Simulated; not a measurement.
Input

```yaml
crystal:
  lattice:
    - [0.0, 2.6159552831, 2.6159552831]
    - [2.6159552831, 0.0, 2.6159552831]
    - [2.6159552831, 2.6159552831, 0.0]
  atoms:
    - { symbol: Ni, position: [0.125, 0.125, 0.125], spin: 0.852 }
    - { symbol: Ni, position: [0.875, 0.875, 0.875], spin: 0.852 }
hamiltonian:
  xc: rpbe
  pseudopotentials:
    kind: paw
    paw:
      Ni: "pseudopotentials/Ni.paw"
basis:
  ecutwfc: 420
  fft_grid_basis: typed
kpoints:
  mp_grid: { grid: [12, 12, 12], shift: [0, 0, 0] }
magnetization:
  spin_polarized: true
scf:
  occupations: { method: fermi_dirac, width: 0.05 }
  lower_state_search: "off"
output:
  stress: true
  write_density: true
  write_potential: true
  elf: true
  volumetric_format: npy
```

and its output:

```
Engine: dft, aarch64-unknown-linux-gnu
Pseudopotentials: kind: paw
Pseudopotential: Ni, paw, valence charge 18, recommended cutoff 420 eV (normal) 
Functional definition: RPBE
  parameter kappa = 0.804
  parameter beta = 0.06672455060314922
  exchange = rpbe_x(kappa = kappa, mu = beta*pi^2/3)
  correlation = pbe_c(beta = beta)
Crystal: 2 atoms, lattice volume = 35.803 Å³
Basis set: ecut = 420 eV, 725 PW (Γ)
Bands: 23, of which v1, the nominal top of the filled ones, is band 18 counted from 1 (17 counted from 0)
Symmetry: 48 space group operations
Space group: Fd-3m (ITA 227), of the structure as read, at distance tolerance 3.3e-5 Å
Magnetic group: BNS 227.128 (UNI 1630), of the structure as read, at distance tolerance 3.3e-5 Å
k-points: 72 of 1728
Non-local potential: Ni, projectors of the file, l = 0: 3, l = 1: 2, l = 2: 3, l = 3: 1
PAW form: soft (Blöchl's): semilocal exchange-correlation on the pseudo side does not see the compensation charge
PAW frozen core: Ni, regenerated for the run's functional, and the local potential with it (the file was generated under x = pbe(κ = 0.804, μ = 0.2195149727645171), c = pbe(β = 0.06672455060314922))
PAW one-centre angular grid: Ni, 590 points (default); XC on 64 Gauss nodes
Initial density: superposition of atomic densities (chi_scale 0.1, normalization cell)
Starting moments: Σ|m| = 1.704 μB on 2 of 2 sites
Initial wavefunctions: pseudopotential atomic-orbital guess
Functional: x = rpbe, c = pbe(β = 0.06672455060314922)
SCF iter   1: F=—  HF=-11687.895503 eV  |F-HF|=—  |Δ(HF+E_count)|=         —  Δρ=8.19e-2 (↑6.41e-2 ↓8.19e-2)  dr2=5.34e0  dr2_m=4.14e-2  M=1.275 μB ∫|m|=1.312 μB  β_m=0.30  ethr=3.10e-3  ⟨swp⟩=5.6  Hψ=12883  notcnv=0
spin=Collinear: Kerker preconditioning applied to the charge; magnetization (m = ρ↑ − ρ↓) channel mixes plain (no charge-response kernel on spin).
SCF iter   2: F=—  HF=-11687.323473 eV  |F-HF|=—  |Δ(HF+E_count)|=   5.72e-1  Δρ=1.73e-2 (↑1.50e-2 ↓1.73e-2)  dr2=2.71e-1  dr2_m=3.35e-2  M=1.514 μB ∫|m|=1.588 μB  β_m=1.00  ethr=3.10e-3  ⟨swp⟩=2.4  Hψ=6593  notcnv=0  defer=16
SCF iter   3: F=—  HF=-11687.258878 eV  |F-HF|=—  |Δ(HF+E_count)|=   6.46e-2  Δρ=1.38e-2 (↑1.38e-2 ↓1.13e-2)  dr2=3.08e-1  dr2_m=1.83e-3  M=1.486 μB ∫|m|=1.638 μB  β_m=1.00  ethr=7.53e-4  ⟨swp⟩=2.8  Hψ=5947  notcnv=0  defer=16
SCF iter   4: F=—  HF=-11687.148987 eV  |F-HF|=—  |Δ(HF+E_count)|=   1.10e-1  Δρ=1.77e-2 (↑5.13e-3 ↓1.77e-2)  dr2=9.33e-2  dr2_m=1.63e-2  M=1.574 μB ∫|m|=1.760 μB  β_m=1.00  ethr=7.53e-4  ⟨swp⟩=3.0  Hψ=5808  notcnv=0  defer=16
SCF iter   5: F=—  HF=-11687.166080 eV  |F-HF|=—  |Δ(HF+E_count)|=   1.71e-2  Δρ=1.06e-2 (↑7.24e-3 ↓1.06e-2)  dr2=6.44e-2  dr2_m=1.05e-3  M=1.590 μB ∫|m|=1.792 μB  β_m=1.00  ethr=2.59e-4  ⟨swp⟩=2.0  Hψ=4599  notcnv=0  defer=16
SCF iter   6: F=—  HF=-11687.173490 eV  |F-HF|=—  |Δ(HF+E_count)|=   7.41e-3  Δρ=3.73e-3 (↑3.26e-3 ↓3.73e-3)  dr2=7.93e-3  dr2_m=4.23e-5  M=1.575 μB ∫|m|=1.789 μB  β_m=0.30  ethr=1.79e-4  ⟨swp⟩=2.9  Hψ=5659  notcnv=0  defer=16
Mixer restart at iter 6: flushing history
spin-set hold released at iteration 6 (site moments contracting): the magnetisation degrees of freedom join the quasi-Newton model from the next iteration; the mixer history was flushed
SCF iter   7: F=—  HF=-11687.184354 eV  |F-HF|=—  |Δ(HF+E_count)|=   1.09e-2  Δρ=2.31e-3 (↑2.31e-3 ↓1.33e-3)  dr2=2.23e-3  dr2_m=1.40e-4  M=1.584 μB ∫|m|=1.803 μB  β_m=0.64  ethr=2.20e-5  ⟨swp⟩=2.5  Hψ=5314  notcnv=0  defer=15
SCF iter   8: F=—  HF=-11687.198037 eV  |F-HF|=—  |Δ(HF+E_count)|=   1.37e-2  Δρ=4.58e-3 (↑4.58e-3 ↓4.02e-3)  dr2=1.60e-2  dr2_m=3.94e-5  M=1.585 μB ∫|m|=1.819 μB  β_m=0.54  ethr=6.19e-6  ⟨swp⟩=2.0  Hψ=6235  notcnv=0  defer=15
SCF iter   9: F=—  HF=-11687.195495 eV  |F-HF|=—  |Δ(HF+E_count)|=   2.54e-3  Δρ=1.80e-3 (↑9.24e-4 ↓1.80e-3)  dr2=1.86e-4  dr2_m=5.58e-4  M=1.606 μB ∫|m|=1.846 μB  β_m=0.77  ethr=6.19e-6  ⟨swp⟩=2.0  Hψ=6781  notcnv=0  defer=14
SCF iter  10: F=—  HF=-11687.195966 eV  |F-HF|=—  |Δ(HF+E_count)|=   4.71e-4  Δρ=1.51e-3 (↑3.12e-4 ↓1.51e-3)  dr2=5.94e-4  dr2_m=1.33e-4  M=1.612 μB ∫|m|=1.854 μB  β_m=0.88  ethr=5.16e-7  ⟨swp⟩=2.0  Hψ=6117  notcnv=0  defer=12
SCF iter  11: F=—  HF=-11687.195917 eV  |F-HF|=—  |Δ(HF+E_count)|=   4.86e-5  Δρ=4.37e-5 (↑4.37e-5 ↓3.66e-5)  dr2=5.27e-7  dr2_m=3.91e-7  M=1.611 μB ∫|m|=1.857 μB  β_m=0.83  ethr=5.16e-7  ⟨swp⟩=2.5  Hψ=5464  notcnv=0  defer=12
SCF iter  12: F=—  HF=-11687.195918 eV  |F-HF|=—  |Δ(HF+E_count)|=   9.67e-7  Δρ=6.84e-5 (↑2.96e-5 ↓6.84e-5)  dr2=2.44e-6  dr2_m=1.64e-7  M=1.611 μB ∫|m|=1.857 μB  β_m=0.92  ethr=1.47e-9  ⟨swp⟩=2.0  Hψ=6034  notcnv=0  defer=12
SCF iter  13: F=—  HF=-11687.195918 eV  |F-HF|=—  |Δ(HF+E_count)|=   2.92e-7  Δρ=7.59e-6 (↑7.59e-6 ↓7.55e-6)  dr2=1.19e-7  dr2_m=8.74e-10  M=1.611 μB ∫|m|=1.857 μB  β_m=0.96  ethr=1.47e-9  ⟨swp⟩=2.0  Hψ=4752  notcnv=0  defer=12
SCF iter  14: F=-11687.195919 eV  HF=-11687.195919 eV  |F-HF|=4.62e-10  |Δ(HF+E_count)|=   1.17e-7  Δρ=3.12e-6 (↑1.15e-6 ↓3.12e-6)  dr2=1.87e-9  dr2_m=1.38e-9  M=1.611 μB ∫|m|=1.857 μB  ethr=2.78e-10  ⟨swp⟩=8.4  Hψ=20586  notcnv=0
SCF 1 converged in 14 iterations: F = -11687.195919 eV  dr2 = 1.87e-9
SCF converged after 14 iterations
Magnetization: 1.6106 μB (18.8053 up, 17.1947 down)
Absolute magnetization: 1.8582 μB (∫|ρ↑−ρ↓|, with the PAW one-centre terms)
Spin contamination: 0.0290 ħ² per cell (⟨S²⟩ above its minimum at these occupations)
Per-site moments (μB) at R_I (Å): [(0.8571055675356768, 0.934512038760594), (0.8571055675356765, 0.934512038760594)]
Free energy (F): -11687.195919 eV
Harris-Foulkes:  -11687.195919 eV  (|F-HF|=4.62e-10)
Internal energy: -11687.163019 eV  (E = F + TS)
E sigma→0 (E₀):  -11687.179469 eV
Entropy (-TS):   -0.032899 eV (-16.450 meV/atom)
Fermi energy:    9.490962 eV
--- Per-component energies (eV) ---
  E_band       = -876.072690
  E_kinetic    = 560.539034
  E_local      = -9121.314740  (includes V_loc(G=0)·N_el)
  E_nonlocal   = 1279.143752
  E_hartree    = 3840.127444
  E_xc         = -165.055267
  E_vxc        = -212.023866  (∫ρ·V_xc dr)
  E_paw        = -3276.911571  (= ΣΔE_a)
  E_vpaw       = -1062.667607  (= ΣTr[D̂ρ^β])
  E_aug_tail   = 0.000959  (compensation charges beyond the density's cutoff)
  E_ewald      = -4803.603938
  E_core_change = -0.088691  (= ΣΔE_core)
  E_smearing   = -0.032899  (= −TS)
  E_closure    = -0.000000  (closes the sum)
  Σ components = -11687.195919   (vs F -11687.195919, Δ=0.00e0)
--- Stress (GPa, compression-positive) ---
       -2.811801      -0.000000       0.000000
       -0.000000      -2.811801      -0.000000
       -0.000000       0.000000      -2.811801
  P = ⅓ Tr σ = -2.8118 GPa (-28.118 kbar)
--- Band table (eV; the first three rows and the last of 144) ---
  k-point 0 ↑: bands = ["-94.3820", "-94.3100", "-54.7423", "-54.7423", "-54.7423", "-54.5831", "-54.5831", "-54.5831", "3.2743", "6.5206", "6.5206", "6.5206", "6.5290", "6.5290", "7.8092", "7.8092", "7.8092", "8.6516", "8.6516", "20.3933", "20.3933", "20.3933", "21.0509"]
  k-point 1 ↑: bands = ["-94.3811", "-94.3109", "-54.7434", "-54.7434", "-54.7417", "-54.5838", "-54.5821", "-54.5821", "3.3907", "6.4314", "6.4314", "6.5245", "6.6394", "6.6394", "7.7789", "7.8056", "7.8056", "8.6508", "8.6508", "18.4742", "19.7405", "19.7405", "21.7449"]
  k-point 2 ↑: bands = ["-94.3785", "-94.3135", "-54.7462", "-54.7462", "-54.7400", "-54.5859", "-54.5792", "-54.5792", "3.7328", "6.3762", "6.3762", "6.5395", "6.7443", "6.7443", "7.6978", "7.8085", "7.8085", "8.6449", "8.6449", "16.1820", "18.9697", "18.9697", "21.6367"]
  k-point 71 ↓: bands = ["-93.2810", "-93.2810", "-53.7347", "-53.7347", "-53.6214", "-53.6214", "-53.5075", "-53.5075", "6.8467", "6.8467", "7.3423", "7.3423", "7.9517", "7.9517", "8.2286", "8.2286", "9.7620", "9.7620", "11.0899", "11.0899", "12.1450", "12.1450", "22.3665"]
```

Timing: the RPBE equation of state behind this (2 atoms in its input) took 7.1 s on 2 threads (processor not recorded). The program was a development build.
